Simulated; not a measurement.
Elements on the sites of an ideal bcc lattice, at a guessed lattice constant:

```
CELL_PARAMETERS angstrom
-4.86893 4.86893 -1.62298
-4.86893 -1.62298 4.86893
1.62298 4.86893 4.86893
ATOMIC_POSITIONS crystal
Al 0.00000 0.00000 0.00000
Al 0.80000 0.30000 0.30000
Al 0.30000 0.80000 0.30000
Al 0.60000 0.60000 0.60000
Al 0.30000 0.30000 0.80000
Mo 0.70000 0.70000 0.20000
Mo 0.40000 0.40000 0.40000
Mo 0.50000 0.00000 0.50000
Mo 0.70000 0.20000 0.70000
Mo 0.20000 0.70000 0.70000
Mo 0.40000 0.90000 0.90000
Ta 0.50000 0.50000 0.00000
Ta 0.60000 0.10000 0.10000
Ta 0.10000 0.60000 0.10000
Ta 0.20000 0.20000 0.20000
Ta 0.00000 0.50000 0.50000
Ta 0.10000 0.10000 0.60000
Ta 0.90000 0.90000 0.40000
Ta 0.80000 0.80000 0.80000
Ta 0.90000 0.40000 0.90000
```

Cell and atoms were relaxed without symmetry on coarser meshes and computed once more. Level of theory: DFT r2SCAN, scalar-relativistic, plane waves, PAW.

Cutoff 500 eV; k points 4×5×5 on the computed 20-atom cell (Γ-centred); Gaussian smearing, width 0.10 eV; no spin polarisation.

The relaxation ran on 2×2×2 (shifted) k points with a smearing of 0.1 eV, from sites shaken by 0.02 Å.

Question: What does the relaxation give?

Answer: A volume of 16.84 Å³/atom and no gap on the mesh. It lies 0.13 eV/atom below the elements' standard states (static lattices, no corrections for gases). The atoms leave their sites by 0.12 Å (root mean square) and 0.20 Å at most, and the cell stretches by up to 0.7 % at fixed volume.

```
CELL_PARAMETERS angstrom
-4.82259 4.82310 -1.64737
-4.82075 -1.63804 4.84558
1.64721 4.83527 4.85959
ATOMIC_POSITIONS crystal
Al 0.99950 0.98416 0.98794
Al 0.78982 0.31353 0.31011
Al 0.31164 0.79109 0.30947
Al 0.59943 0.59861 0.59377
Al 0.30987 0.30684 0.79479
Mo 0.70959 0.71040 0.19252
Mo 0.39336 0.38376 0.39598
Mo 0.50325 0.01859 0.51004
Mo 0.70685 0.19188 0.70625
Mo 0.19571 0.71284 0.71378
Mo 0.39881 0.89353 0.89038
Ta 0.50454 0.51358 0.01862
Ta 0.59305 0.09203 0.09367
Ta 0.09304 0.59237 0.09841
Ta 0.18952 0.19234 0.19344
Ta 0.02222 0.50780 0.51020
Ta 0.09589 0.09485 0.59508
Ta 0.89026 0.89974 0.39125
Ta 0.79508 0.79855 0.79988
Ta 0.89547 0.38647 0.89858
```

The final mesh leaves forces up to 0.32 eV/Å and stresses up to 0.7 GPa: the relaxation ran on a coarser mesh, so the cell's shape, its bonds and its energy belong partly to that mesh.

Spin-orbit coupling is left out, which matters for the bands of heavy elements.

Cost: 2 runs of about 26 core-minutes in all (earlier runs that led there not counted), on Arm Neoverse V2 (shared hosts).